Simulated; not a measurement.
## Equation of state of germanium, diamond

Theory: DFT, r2SCAN, plane waves (500 eV) with PAW, scalar-relativistic. (PAW data from PBE, frozen cores regenerated.)

The cell is scaled uniformly from the relaxed one, with fractional coordinates and shape fixed. Energies are extrapolated to zero smearing, pressures are those at the given smearing. Magnetic state: spin not included.

```csv
V (Å³/atom),E − E₀ (meV/atom),P (GPa)
20.073,95.3,12.48
20.985,39.3,7.37
21.898,9.3,3.31
22.810,0.0,0.08
23.722,7.0,-2.42
24.635,26.8,-4.44
25.547,56.9,-6.04
```

(1) Fit a third-order Birch-Murnaghan equation.

Answers

(1) V₀ = 22.84 Å³/atom, B₀ = 71 GPa, B₀′ = 4.9.

Cost: 7 timed runs behind this (r2SCAN equation of state; inputs of 2 atoms) took 3.8 to 6.2 s of wall time each (median 4.8 s), on one thread (processor not recorded). The program was a development build.
